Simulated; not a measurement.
Method: DFT PBE, scalar-relativistic, plane waves, PAW. Settings: cutoff 420 eV, Γ-centred meshes spaced at most about 0.3 Å⁻¹, and about 0.25 Å⁻¹ or finer for metals (2π included), Gaussian smearing. No spin polarisation.

Each guess is relaxed in cell and atoms at zero pressure, on a coarse mesh first where it starts far from rest and then on a converged one. The steps can't lower the symmetry of the start, but it can rise. Energies are static (0 K, no zero-point motion).

Two unrelaxed guesses for GaAsSe3:

A.

```yaml
crystal:
  lattice:
    - [4.38326, 0.00000, 0.00000]
    - [-2.19163, 3.79602, 0.00000]
    - [0.00000, 0.00000, 15.24049]
  atoms:
    - { symbol: Ga, position: [0.66667, 0.33333, 0.75000] }
    - { symbol: Ga, position: [0.33333, 0.66667, 0.25000] }
    - { symbol: As, position: [0.00000, 0.00000, 0.50000] }
    - { symbol: As, position: [0.00000, 0.00000, 0.00000] }
    - { symbol: Se, position: [0.66667, 0.33333, 0.57904] }
    - { symbol: Se, position: [0.66667, 0.33333, 0.92096] }
    - { symbol: Se, position: [0.00000, 0.00000, 0.75000] }
    - { symbol: Se, position: [0.00000, 0.00000, 0.25000] }
    - { symbol: Se, position: [0.33333, 0.66667, 0.42096] }
    - { symbol: Se, position: [0.33333, 0.66667, 0.07904] }
```

B.

```yaml
crystal:
  lattice:
    - [4.68697, 0.00000, 0.00000]
    - [0.00000, 4.68697, 0.00000]
    - [0.00000, 0.00000, 4.68697]
  atoms:
    - { symbol: Ga, position: [0.00000, 0.00000, 0.00000] }
    - { symbol: As, position: [0.50000, 0.50000, 0.50000] }
    - { symbol: Se, position: [0.50000, 0.00000, 0.00000] }
    - { symbol: Se, position: [0.00000, 0.00000, 0.50000] }
    - { symbol: Se, position: [0.00000, 0.50000, 0.00000] }
```

Question: Which guess leads to the lower structure, and by how much?

Answer: A ends lower, by 0.64 eV/atom. A: P6_3/mmc at 25.4 Å³/atom → P6_3/mmc at 24.9 Å³/atom; B: Pm-3m at 20.6 Å³/atom → Pm-3m (cubic perovskite type) at 23.9 Å³/atom. Counting As or Se atoms around Ga (for each partner element, those within 1.25 times its shortest distance or 1.15 times the sum of covalent radii, where it is the nearest in units of that sum or under 1.3), the end of A has Ga 5 and the end of B has Ga 6. End of A. Conventional cell: a = 4.227 Å, c = 16.102 Å. Ga has 3 Se at 2.44 Å and 2 Se at 2.69 Å; As has 6 Se at 2.78 Å; Se on a site of symmetry 3m is surrounded by 1 Ga at 2.69 Å and 3 As at 2.78 Å; 1 more site not described. End of B. Conventional cell: a = 4.928 Å. Around Ga lie 6 Se at 2.46 Å; around As lie 12 Se at 3.48 Å (long against covalent radii, as for large ions); Se is surrounded by 2 Ga at 2.46 Å, 4 As at 3.48 Å and 8 Se at 3.48 Å.

Ends held by symmetry can be saddle points.
